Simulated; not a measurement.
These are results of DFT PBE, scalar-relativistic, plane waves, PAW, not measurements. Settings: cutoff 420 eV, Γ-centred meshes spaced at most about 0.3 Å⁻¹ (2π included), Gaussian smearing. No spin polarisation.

These are static total energies at zero pressure.

Task: Which of these relaxed structures of CaO is the lowest in energy?
A.

```
CELL_PARAMETERS angstrom
0.00000 5.10042 5.12831
3.63587 0.00000 5.12831
3.63587 5.10042 0.00000
ATOMIC_POSITIONS crystal
Ca 0.66028 0.33972 0.66028
Ca 0.33972 0.66028 0.33972
Ca 0.58972 0.91028 0.58972
Ca 0.91028 0.58972 0.91028
O 0.90624 0.90624 0.59376
O 0.59376 0.59376 0.90624
O 0.34376 0.34376 0.65624
O 0.65624 0.65624 0.34376
```

B.

```
CELL_PARAMETERS angstrom
0.00000 2.41562 2.41562
2.41562 0.00000 2.41562
2.41562 2.41562 0.00000
ATOMIC_POSITIONS crystal
Ca 0.00000 0.00000 0.00000
O 0.50000 0.50000 0.50000
```

Result: B. The other, A, lies 270 meV/atom higher. Forms: B rock salt type, Fm-3m; A Fddd. Counting O atoms around Ca (those within 1.25 times the shortest such distance or 1.15 times the sum of covalent radii): B has Ca 6; A has Ca 4. Origin: A, invented; B, reached from a measured cell (COD), among other starts. Shaken at random and relaxed again, B came back.

Cells without such a test can be saddle points. Some structure types and database cells were kept out of the candidates from the start, so a known form may be missing.
